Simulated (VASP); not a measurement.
# Te2Mo in VASP: further runs, part 2 of 2

VASP 6.6.1. Earlier steps stand in the parts before.

## 3. Single point, PBE+D3(BJ)

File INCAR:

```
  ALGO = Fast
  DIPOL = 0.5 0.5 0.500
  EDIFF = 1E-7
  ENCUT = 520
  GGA = PE
  IDIPOL = 3
  ISIF = 2
  ISMEAR = 0
  IVDW = 12
  LASPH = True
  LCHARG = True
  LDIPOL = True
  LELF = True
  LREAL = False
  LVACPOTAV = True
  LVHAR = True
  LWAVE = False
  NBANDS = 20
  NELM = 100
  PREC = Accurate
  SIGMA = 0.02
```

File KPOINTS:

```
k-points
0
Gamma
  9 9 1
```

File POSCAR:

```
Te2Mo
1.0
    3.5043822732      0.0000000000      0.0000000000
   -1.7521911366      3.0348840732      0.0000000000
    0.0000000000      0.0000000000     32.0000000000
Mo Te
1 2
Direct
    0.0000000000      0.0000000000      0.5000000000
    0.3333333333      0.6666666667      0.5567732393
    0.3333333333      0.6666666667      0.4432267607
```

Potentials or basis: VASP PAW PBE potentials, release 64 (Mo_sv, Te).

On the command line:

```bash
$ cat potpaw_PBE.64/Mo_sv/POTCAR potpaw_PBE.64/Te/POTCAR > POTCAR
$ mpirun -np 1 vasp_std > vasp.out
```

OUTCAR:

```text
EDIFF = 1E-7
   ENCUT = 520
   GGA = PE
   ISIF = 2
   ISMEAR = 0
   IVDW = 12
   LASPH = True
   LREAL = False
   NELM = 100
   PREC = Accurate
 IVDW          = 12

 ion  position               nearest neighbor table
   1  0.000  0.000  0.500-   2 2.72   3 2.72   2 2.72   3 2.72   2 2.72   3 2.72
   2  0.333  0.667  0.557-   1 2.72   1 2.72   1 2.72   3 3.63
   3  0.333  0.667  0.443-   1 2.72   1 2.72   1 2.72   2 3.63

  LATTYP: Found a hexagonal cell.
 ALAT       =     3.5043822732
 C/A-ratio  =     9.1314238874

  Lattice vectors:

 A1 = (   3.5043822732,   0.0000000000,   0.0000000000)
 A2 = (  -1.7521911366,   3.0348840732,   0.0000000000)
 A3 = (   0.0000000000,   0.0000000000,  32.0000000000)

Analysis of symmetry for initial positions (statically):
=====================================================================
 Subroutine PRICEL returns:
 Original cell was already a primitive cell.

 Routine SETGRP: Setting up the symmetry group for a
 hexagonal supercell.

 Subroutine GETGRP returns: Found 12 space group operations
 (whereof 12 operations were pure point group operations)
 out of a pool of 24 trial point group operations.

The static configuration has the point symmetry D_3h.

Analysis of symmetry for dynamics (positions and initial velocities):
=====================================================================
 Subroutine PRICEL returns:
 Original cell was already a primitive cell.

 Routine SETGRP: Setting up the symmetry group for a
 hexagonal supercell.

 Subroutine GETGRP returns: Found 12 space group operations
 (whereof 12 operations were pure point group operations)
 out of a pool of 24 trial point group operations.

The dynamic configuration has the point symmetry D_3h.

 Subroutine INISYM returns: Found 12 space group operations
 (whereof 12 operations are pure point group operations),
 and found     1 'primitive' translations

----------------------------------------------------------------------------------------

                                     Primitive cell

  volume of cell :     340.3326

  direct lattice vectors                    reciprocal lattice vectors
     3.504382273  0.000000000  0.000000000     0.285356996  0.164750939  0.000000000
    -1.752191137  3.034884073  0.000000000     0.000000000  0.329501877  0.000000000
     0.000000000  0.000000000 32.000000000     0.000000000  0.000000000  0.031250000

  length of vectors
     3.504382273  3.504382273 32.000000000     0.329501877  0.329501877  0.031250000

  position of ions in fractional coordinates (direct lattice)
     0.000000000  0.000000000  0.500000000
     0.333333333  0.666666667  0.556773239
     0.333333333  0.666666667  0.443226761

  ion indices of the primitive-cell ions
   primitive index   ion index
                 1           1
                 2           2
                 3           3

----------------------------------------------------------------------------------------

 KPOINTS: k-points

Automatic generation of k-mesh.
 Grid dimensions read from file:
 generate k-points for:    9    9    1

[... 24 lines left out ...]
  0.444444  0.000000  0.000000      6.000000
  0.111111  0.111111  0.000000      6.000000
  0.222222  0.111111  0.000000     12.000000
  0.333333  0.111111  0.000000     12.000000
  0.444444  0.111111  0.000000      6.000000
  0.222222  0.222222  0.000000      6.000000
  0.333333  0.222222  0.000000     12.000000
  0.333333  0.333333  0.000000      2.000000
   k-points           NKPTS =     12   k-points in BZ     NKDIM =     12   number of bands    NBANDS=     20
   number of dos      NEDOS =    301   number of ions     NIONS =      3
   total plane-waves  NPLWV = 188160
   dimension x,y,z NGX =    28 NGY =   28 NGZ =  240
   dimension x,y,z NGXF=    56 NGYF=   56 NGZF=  480
   ions per type =               1   2
   NGX,Y,Z   is equivalent  to a cutoff of  13.28, 13.28, 12.47 a.u.
   NGXF,Y,Z  is equivalent  to a cutoff of  26.57, 26.57, 24.94 a.u.
 SYSTEM =  unknown system
   PREC   = accura    normal or accurate (medium, high low for compatibility)
   ISTART =      0    job   : 0-new  1-cont  2-samecut
   ICHARG =      2    charge: 1-file 2-atom 10-const
   ISPIN  =      1    spin polarized calculation?
   LNONCOLLINEAR =      F non collinear calculations
   LSORBIT =      F    spin-orbit coupling
   LASPH  =      T    aspherical Exc in radial PAW
   ENCUT  =  520.0 eV  38.22 Ry    6.18 a.u.   6.52  6.52 59.50*2*pi/ulx,y,z
   NELM   =    100;   NELMIN=  2; NELMDL= -5     # of ELM steps
   EDIFF  = 0.1E-06   stopping-criterion for ELM
   LREAL  =      F    real-space projection
   EDIFFG = 0.1E-05   stopping-criterion for IOM
   NSW    =      0    number of steps for IOM
   IBRION =     -1    ionic relax: 0-MD 1-quasi-New 2-CG
   NFREE  =      0    steps in history (QN), initial steepest desc. (CG)
   ISIF   =      2    stress and relaxation
   ISYM   =      2    0-nonsym 1-usesym 2-fastsym
   POTIM  = 0.5000    time-step for ionic-motion
   TEBEG  =    0.0;   TEEND  =   0.0 temperature during run
   PSTRESS=    0.0 pullay stress
   NELECT =      26.0000    total number of electrons
   NUPDOWN=      -1.0000    fix difference up-down
   EMIN   =  10.00;   EMAX   =-10.00  energy-range for DOS
   EFERMI =   0.00;   METHOD = LEGACY
   ISMEAR =     0;   SIGMA  =   0.02  broadening in eV -4-tet -1-fermi 0-gaus
   EFERMI_NEDOS =   21; number of points for ismear=-14 and -15
   IALGO  =     68    algorithm
   IMIX   =      4    mixing-type and parameters
     AMIX     =   0.40;   BMIX     =  1.00
     AMIX_MAG =   1.60;   BMIX_MAG =  1.00
  volume/ion in A,a.u.               =     113.44       765.56
  Fermi-wavevector in a.u.,A,eV,Ry     =   0.694648  1.312694  6.565298  0.482536
  Thomas-Fermi vector in A             =   1.777200
   LORBIT       =      0    0 simple, 1 ext, 2 COOP (PROOUT), +10 PAW based schemes
   GGA     = PE    functional components
   LHFCALC =     F    Hartree Fock is set to
   AEXX    =    0.0000 exact exchange contribution
   IVDW    =    12    specifies the selected vdW correction
   LEPSILON=     F    determine dielectric tensor
   LRPA    =     F    only Hartree local field effects (RPA)
 non-spin polarized calculation
 RMM-DIIS sequential band-by-band and
 Gauss-broadening in eV      SIGMA  =   0.02
  energy-cutoff  :      520.00
  volume of cell :      340.33
 maximum number of plane-waves:      9245
 NGX is ok and might be reduce to    28
   NGX = 13   NGY = 13   NGZ =119

 dipolmoment           0.000000      0.000000      0.000000 electrons x Angstroem

 number of electron      26.0000000 magnetization

 dipolmoment           0.000000      0.000000     -0.000000 electrons x Angstroem

 Free energy of the ion-electron system (eV)
  ---------------------------------------------------
  ext. energy  EPLUGINS =         0.00000000
  ---------------------------------------------------
  free energy    TOTEN  =       -18.00872295 eV

  energy without entropy =      -18.00872295  energy(sigma->0) =      -18.00872295

 E-fermi :  -1.9069     XC(G=0):  -2.6622

 val. band max:       -2.0108837584   @ k =   0.3333   0.3333   0.0000
 cond. band min:      -0.8234073304   @ k =   0.3333   0.3333   0.0000
 fundamental gap:      1.1874764280
 Fermi energy:        -1.9069114069

 k-point     1 :       0.0000    0.0000    0.0000
  band No.  band energies     occupation
      1     -62.6652      2.00000
      2     -36.8412      2.00000
      3     -36.6982      2.00000
      4     -36.6982      2.00000
      5     -14.7127      2.00000
      6     -13.7824      2.00000
[... 265 lines left out ...]
     19       3.1245      0.00000
     20       5.2844      0.00000

------------------------ aborting loop because EDIFF is reached ----------------------------------------

 Edisp (eV)   -1.20164

 E8    (eV) :    -0.5849

  FORCE on cell =-STRESS in cart. coord.  units (eV):
  Direction    XX          YY          ZZ          XY          YZ          ZX
  --------------------------------------------------------------------------------------
  -------------------------------------------------------------------------------------
  Total      -0.01196    -0.01196     0.03739     0.00000     0.00000    -0.00000
  in kB      -0.05631    -0.05631     0.17600     0.00000     0.00000    -0.00000
  external pressure =        0.02 kB  Pullay stress =        0.00 kB

 VOLUME and BASIS-vectors are now :
 -----------------------------------------------------------------------------
  energy-cutoff  :      520.00
  volume of cell :      340.33
      direct lattice vectors                 reciprocal lattice vectors
     3.504382273  0.000000000  0.000000000     0.285356996  0.164750939  0.000000000
    -1.752191137  3.034884073  0.000000000     0.000000000  0.329501877  0.000000000
     0.000000000  0.000000000 32.000000000     0.000000000  0.000000000  0.031250000

 POSITION                                       TOTAL-FORCE (eV/Angst)
 -----------------------------------------------------------------------------------
      0.00000      0.00000     16.00000         0.000000     -0.000000      0.000000
     -0.00000      2.02326     17.81674        -0.000000     -0.000000      0.013489
     -0.00000      2.02326     14.18326        -0.000000      0.000000     -0.013489
 -----------------------------------------------------------------------------------
    total drift:                                0.000000     -0.000000     -0.000000

  FREE ENERGIE OF THE ION-ELECTRON SYSTEM (eV)
  ---------------------------------------------------
  free  energy   TOTEN  =       -19.2103597788 eV

  energy  without entropy=      -19.2103597788  energy(sigma->0) =      -19.21035978

 vacuum level on the upper side and lower side of the slab         2.828         2.828
```

OSZICAR:

```text
N       E                     dE             d eps       ncg     rms          rms(c)
DAV:   1     0.136108766743E+03    0.13611E+03   -0.12027E+04   672   0.940E+02
DAV:   2    -0.687000088279E+01   -0.14298E+03   -0.13815E+03   672   0.188E+02
DAV:   3    -0.183981819915E+02   -0.11528E+02   -0.11411E+02   664   0.463E+01
[... 17 lines left out ...]
RMM:  21    -0.180087217583E+02   -0.16140E-05   -0.45009E-08   377   0.898E-04    0.366E-04
RMM:  22    -0.180087224353E+02   -0.67705E-06   -0.23620E-08   358   0.659E-04    0.749E-05
RMM:  23    -0.180087226878E+02   -0.25248E-06   -0.43395E-09   236   0.388E-04    0.571E-05
RMM:  24    -0.180087229133E+02   -0.22544E-06   -0.35600E-09   236   0.356E-04    0.794E-05
RMM:  25    -0.180087229462E+02   -0.32981E-07   -0.31629E-10   182   0.305E-04
   1 F= -.19210360E+02 E0= -.19210360E+02  d E =-.510411E-15
```

Wall time 4.1 min (1 thread of Intel Xeon Platinum 8259CL at 2.50GHz (Skylake/Cascade Lake), shared host); peak memory 0.47 GiB.

What came out:

```yaml
Free_energy: -19.2104 eV
Largest_force: 0.013 eV/Å
Band_gap_on_the_k_mesh: 1.19 eV, direct
Dispersion_energy_per_atom: -0.401 eV
Ionisation_potential_of_the_upper_face: 4.84 eV
```

Forces on the atoms (eV/Å):
```
Mo   0.000  0.000  0.000
Te   0.000  0.000  0.013
Te   0.000  0.000 -0.013
```

Caveat: spin-orbit coupling is left out, which moves the levels of the heavy elements. Expect the measured gap to be larger: semilocal functionals such as PBE lack the derivative discontinuity.
